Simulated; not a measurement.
## Os₂W: rattling a relaxed structure

Level of theory: DFT PBE, scalar-relativistic, plane waves, PAW. Plane waves to 420 eV, a k mesh through Γ of 10×10×10 on the computed 6-atom cell and Gaussian smearing (0.10 eV); no spin polarisation.

The cell below (6 atoms, Fd-3m (No. 227)) is relaxed within its symmetry. It is a trial structure, and others of Os₂W can lie lower.

```yaml
crystal:
  lattice:
    - [0.00000, 3.60023, 3.60023]
    - [3.60023, 0.00000, 3.60023]
    - [3.60023, 3.60023, 0.00000]
  atoms:
    - { symbol: Os, position: [0.12500, 0.12500, 0.12500] }
    - { symbol: Os, position: [0.62500, 0.12500, 0.12500] }
    - { symbol: Os, position: [0.12500, 0.12500, 0.62500] }
    - { symbol: Os, position: [0.12500, 0.62500, 0.12500] }
    - { symbol: W, position: [0.50000, 0.50000, 0.50000] }
    - { symbol: W, position: [0.75000, 0.75000, 0.75000] }
```

For the test it was strained at random by about 1.5 %, the atoms were moved at random (σ = 0.15 Å), and all was relaxed without symmetry on a coarse k mesh with 0.1 eV smearing.

The k mesh leaves about 4 meV/atom of noise in metals. Spin–orbit coupling is left out.

(1) Is the structure stable against such a distortion?

## Answers

(1) It doesn't return. The energy falls by 191 meV/atom on that mesh, the volume changes by -0.3 %, and the end has space group Cc (No. 9) at a loose tolerance.

Cost: 3 runs of about 15 core-minutes in all, on Arm Neoverse V1 (shared hosts).